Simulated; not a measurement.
All numbers below come from DFT PBE, scalar-relativistic, plane waves, PAW. All cells share a 420 eV cutoff and Γ-centred k meshes spaced at most about 0.3 Å⁻¹ (about 0.25 or finer for metals, 2π included). No spin polarisation.

Each guess is relaxed in cell and atoms at zero pressure, on a coarse mesh first where it starts far from rest and then on a converged one. The steps can't lower the symmetry of the start, but it can rise. Energies are static (0 K, no zero-point motion).

Two unrelaxed guesses for Be₂CdO₃:

A.

```
CELL_PARAMETERS angstrom
2.92386 0.00000 0.00000
0.00000 2.92386 0.00000
0.00000 0.00000 9.25845
ATOMIC_POSITIONS crystal
Be 0.00000 0.00000 0.33344
Be 0.00000 0.00000 0.66656
Cd 0.00000 0.00000 0.00000
O 0.50000 0.50000 0.17872
O 0.50000 0.50000 0.50000
O 0.50000 0.50000 0.82128
```

B.

```
CELL_PARAMETERS angstrom
2.50565 -4.34471 0.00000
2.50565 4.34471 0.00000
-0.06017 0.00000 2.87237
ATOMIC_POSITIONS crystal
Be 0.66700 0.33300 0.00000
Be 0.33300 0.66700 0.00000
Cd 0.00000 0.00000 0.00000
O 0.00000 0.50000 0.50000
O 0.50000 0.00000 0.50000
O 0.50000 0.50000 0.50000
```

Task: Do they relax into the same structure? If not, which is lower?

Result: No. B ends lower, by 1.10 eV/atom. A: P4/mmm at 13.2 Å³/atom → P4/mmm at 8.8 Å³/atom; B: C2/m at 10.4 Å³/atom → Cmmm at 9.6 Å³/atom. Counting O atoms around Be and Cd (those within 1.25 times the shortest such distance or 1.15 times the sum of covalent radii, 1.27 where that leaves under three; a plus sign parts nearer from farther groups; the shortest distance is added where it exceeds 1.18 times the sum of covalent radii), the end of A has Be 8 from 2.1 Å, Cd 8 and the end of B has Be 2+2, Cd 4. End of A. Conventional cell: a = 2.569 Å, c = 7.975 Å. Be has 8 O at 2.13–2.19 Å, 5 Be at 2.45–2.57 Å and 1 Cd at 2.76 Å; around Cd lie 8 O at 2.46 Å, 4 Cd at 2.57 Å and 2 Be at 2.76 Å; O on a site of symmetry 4/mmm has 8 Be at 2.19 Å, 2 O at 2.34 Å and 4 O at 2.57 Å; 1 more site not described. End of B. Conventional cell: a = 5.329 Å, b = 7.741 Å, c = 2.799 Å. Be has 2 O at 1.57 Å, 2 O at 1.79 Å, 1 Be at 2.22 Å, 3 Cd at 2.76–2.89 Å and 2 Be at 2.80 Å; around Cd lie 4 O at 2.35 Å, 6 Be at 2.76–2.89 Å, 2 Cd at 2.80 Å and 4 O at 3.01 Å; around O on a site of symmetry 2/m lie 2 Be at 1.57 Å and 2 Cd at 2.35 Å; 1 more site not described.

Ends held by symmetry can be saddle points. Neither end is the lowest form computed: that has Be and Cd ordered on wurtzite sites, space group Cmc2_1 (No. 36) and lies 0.38 eV/atom below the better end. Some structure types and database cells were kept out of the candidates from the start, so a known form may be missing.
